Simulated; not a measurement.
**Relaxing Te$_{2}$Os in the fluorite type**

First guess:

```xyz
3
Lattice="0.0000 3.1693 3.1693 3.1693 0.0000 3.1693 3.1693 3.1693 0.0000" Properties=species:S:1:pos:R:3 pbc="T T T"
Os    0.0000    0.0000    0.0000
Te    1.5846    1.5846    1.5846
Te    4.7539    4.7539    4.7539
```

The calculation used an electronic-structure code, DFT, PBE, PAW with the program's default frozen-core files, scalar-relativistic.

Cell and atoms relax within the symmetry of the start on a 10×10×10 k mesh with 0.08 eV Fermi–Dirac smearing.

The start is built from a prototype, known or not as a phase of this compound; the cutoff is 420 eV.

No spin–orbit coupling, which matters for the heavy atoms here.

Problem. What is the pressure of the first guess?

Solution. 14.23 GPa.

Problem. What does it relax to?

Solution. a = 6.540 Å, b = 6.540 Å, c = 6.540 Å, α = 90.00°, β = 90.00°, γ = 90.00° (conventional cell), 23.31 Å³ per atom:
```cif
data_structure
_symmetry_space_group_name_H-M 'Fm-3m'
_symmetry_Int_Tables_number 225
_cell_length_a 6.5402
_cell_length_b 6.5402
_cell_length_c 6.5402
_cell_angle_alpha 90.000
_cell_angle_beta 90.000
_cell_angle_gamma 90.000
_cell_volume 279.76
loop_
_atom_site_label
_atom_site_type_symbol
_atom_site_symmetry_multiplicity
_atom_site_Wyckoff_symbol
_atom_site_fract_x
_atom_site_fract_y
_atom_site_fract_z
_atom_site_occupancy
Os1 Os 4 a 0.00000 0.00000 0.00000 1
Te1 Te 8 c 0.25000 0.75000 0.75000 1
```

Problem. How much energy does the relaxation release?

Solution. 85 meV/atom.

Cost: the run behind this (3 atoms in its input) took 30 s of wall time on one thread (processor not recorded). Command: `dft run input.yaml --threads 1 --pin off --max-ram 3072MiB --backend cpu --events-out ev --progress --plain --runs-dir out`. The program was a development build.
